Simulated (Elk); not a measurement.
# Rh (bcc type) with the speed of light scaled

```yaml
crystal:
  lattice:
    - [-1.48993, 1.48993, 1.48993]
    - [1.48993, -1.48993, 1.48993]
    - [1.48993, 1.48993, -1.48993]
  atoms:
    - { symbol: Rh, position: [0.00000, 0.00000, 0.00000] }
```

The cell is a prototype at a set volume, not relaxed; it needn't be the stable phase.

Computed with Elk 11.2.3 (with local patches); functional LDA, scalar-relativistic. Settings: a Γ-centred 18×18×18 k mesh, Fermi–Dirac smearing of 0.082 eV, R·Kmax = 7.5, lmax = 8, sphere radii Rh 2.32 bohr, no spin polarisation. Methods: all-electron APW+lo with Dirac cores.

Elk's basis wasn't converged run by run.

The speed of light is multiplied by the factor in the first column at a fixed cell: 100 is the non-relativistic limit, and factors under 1 make relativity stronger than in nature. Core levels are depths below the Fermi level (valence top where gapped); d and s states are counted within 12 eV under the Fermi level.

```
c/c0  N(EF), interpolated DOS (states/eV/atom)  Rh 3s (eV)  Rh 3p splitting (eV)  centre of filled d (eV)  filled s in the sphere (e)  sphere electrons − Z, Rh
0.85                                      2.21       604.4                 35.43                    -2.74                        0.34                         ?
 0.9                                      2.19       599.2                 31.24                    -2.73                        0.33                    -1.675
   1                                      2.15       591.4                 24.85                        ?                        0.32                    -1.663
   3                                      2.01       563.7                  2.59                    -2.66                        0.29                    -1.616
 100                                      1.99       560.5                  0.00                    -2.66                        0.28                         ?
```

Give the missing entry: row "1", column "centre of filled d (eV)".

-2.72.

Fill in "sphere electrons − Z, Rh" for the row "0.85".

-1.682.

Fill in "sphere electrons − Z, Rh" for the row "100".

-1.610.
